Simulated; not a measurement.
Computed with an electronic-structure code, DFT PBE, scalar-relativistic, plane waves, PAW. Several structures of ScAlN2 from a search were relaxed, and the powder pattern of one of them was computed from 10° to 70° in 2θ (λ = 1.5406 Å).

Cu Kα1 powder pattern (kinematic, no thermal factors).
2θ (°) (relative intensity): 21.29 (5), 33.39 (100), 35.18 (3), 38.35 (12), 39.55 (5), 44.27 (3), 55.35 (16), 56.26 (30), 66.21 (22), 67.84 (10)

**Question.** Which structure gives it?
A. Space group Pmc2_1 (No. 26), orthorhombic, a = 3.336 Å, b = 5.920 Å, c = 5.009 Å. Around Sc lie 4 N at 2.06–2.16 Å, 1 N at 2.85 Å and 4 Al at 3.10–3.23 Å; around Al lie 4 N at 1.89–1.96 Å, 4 Sc at 3.10–3.23 Å, 1 N at 3.11 Å and 2 Al at 3.14 Å; N on its first site is surrounded by 2 Al at 1.89–1.90 Å and 2 Sc at 2.06 Å; 1 more site not described.
B. Space group P3m1 (No. 156), trigonal, a = 3.176 Å, c = 5.252 Å. Sc has 3 N at 2.07 Å, 3 N at 2.50 Å and 3 Al at 3.08 Å; Al has 1 N at 1.83 Å, 3 N at 1.99 Å and 3 Sc at 3.08 Å; around N on its first site lie 1 Al at 1.83 Å and 3 Sc at 2.07 Å; 1 more site not described.
C. Space group R-3m (No. 166), trigonal, a = 3.055 Å, c = 14.808 Å. Sc is surrounded by 6 N at 2.21 Å, 6 Al at 3.03 Å and 6 Sc at 3.06 Å; Al has 6 N at 2.10 Å and 6 Sc at 3.03 Å; N has 3 Al at 2.10 Å and 3 Sc at 2.21 Å.
D. Space group I-42d (No. 122), tetragonal, a = 4.691 Å, c = 9.108 Å. Sc is surrounded by 4 N at 2.10 Å; around Al lie 4 N at 1.93 Å; N has 2 Al at 1.93 Å and 2 Sc at 2.10 Å.

**Answer.** D. Its strongest line, at 2θ = 33.39°, has d = λ/(2 sin θ) = 2.681 Å and is the (1 1 2) reflection of the conventional I-42d cell with a = 4.691 Å, c = 9.108 Å. The others have their strongest lines at 35.7° (Pmc2_1); 36.9° (P3m1); 41.9° (R-3m). In energy it lies 62 meV/atom above the lowest of those shown.

These are computed cells and needn't be stable.

Timing: 4 of the runs behind this (PBE cell relaxation; inputs of 4 to 8 atoms) took 16 to 31 s of wall time each, on one thread of Intel Xeon 6975P-C (Granite Rapids). Launch command: `dft run input.yaml --threads 1 --pin off --max-ram 2560MiB --backend cpu --events-out ev --progress --plain --runs-dir out`. The hosts were shared, so the times are rough. The program was a development build.
